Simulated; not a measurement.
Theory: DFT PBE, scalar-relativistic, plane waves, PAW. Settings of the last relaxation (8-atom cell): 420 eV, 6×6×10 k points, Gaussian smearing of 0.10 eV, no spin polarisation.

Formation energies are uncorrected and count from the elements' standard states at the same level.

Task: Find a candidate tetragonal metal that holds Cu and 2 more elements, with a formation energy near −0.09 eV/atom and a density near 5.02 g/cm³, in a cell of 8 atoms. Its symmetry should be P4/mmm (No. 123).

Result: Mg3TiCu4, space group P4/mmm (No. 123). Mg on a site of symmetry 4/mmm is surrounded by 8 Cu at 2.83 Å and 6 Mg at 3.09–3.17 Å; Mg on a site of symmetry mmm is surrounded by 8 Cu at 2.72 Å, 4 Mg at 3.09–3.17 Å and 2 Ti at 3.17 Å; around Ti lie 8 Cu at 2.62 Å, 2 Ti at 3.09 Å and 4 Mg at 3.17 Å; Cu is surrounded by 2 Ti at 2.62 Å, 6 Mg at 2.72–2.83 Å, 4 Cu at 2.99–3.09 Å and 2 Cu at 3.35 Å.

```cif
data_structure
_symmetry_space_group_name_H-M 'P4/mmm'
_symmetry_Int_Tables_number 123
_cell_length_a 6.3389
_cell_length_b 6.3389
_cell_length_c 3.0862
_cell_angle_alpha 90.000
_cell_angle_beta 90.000
_cell_angle_gamma 90.000
_cell_volume 124.01
loop_
_atom_site_label
_atom_site_type_symbol
_atom_site_symmetry_multiplicity
_atom_site_Wyckoff_symbol
_atom_site_fract_x
_atom_site_fract_y
_atom_site_fract_z
_atom_site_occupancy
Mg1 Mg 1 b 0.00000 0.00000 0.50000 1
Mg2 Mg 2 e 0.50000 0.00000 0.50000 1
Ti1 Ti 1 d 0.50000 0.50000 0.50000 1
Cu1 Cu 4 j 0.73589 0.73589 0.00000 1
```

* Volume per atom: 15.50 Å³
* Density: 5.02 g/cm³
* Formation energy: −0.09 eV/atom
* Gap on the 6×6×10 mesh of the 8-atom cell: 0 eV (a metal)

The structure comes from a generated guess, relaxed at this level; another structure or a mixture of phases may lie lower. The answer needn't be unique; the calculation gave this one.

A later test with randomly moved atoms came back to the same energy, though modes that don't fit the test's cell weren't probed.

Wall-clock times with 8 atoms in the input, where recorded: PBE single point, 63 s; PBE cell relaxation (2 runs), 3.7 to 6.6 min each. They ran on one thread of Arm Neoverse V1. Launch command: `dft run input.yaml --threads 1 --pin off --max-ram 2560MiB --backend cpu --events-out ev --progress --plain --runs-dir out`. This isn't a like-for-like benchmark. The hosts were shared with other jobs. The program was a development build.
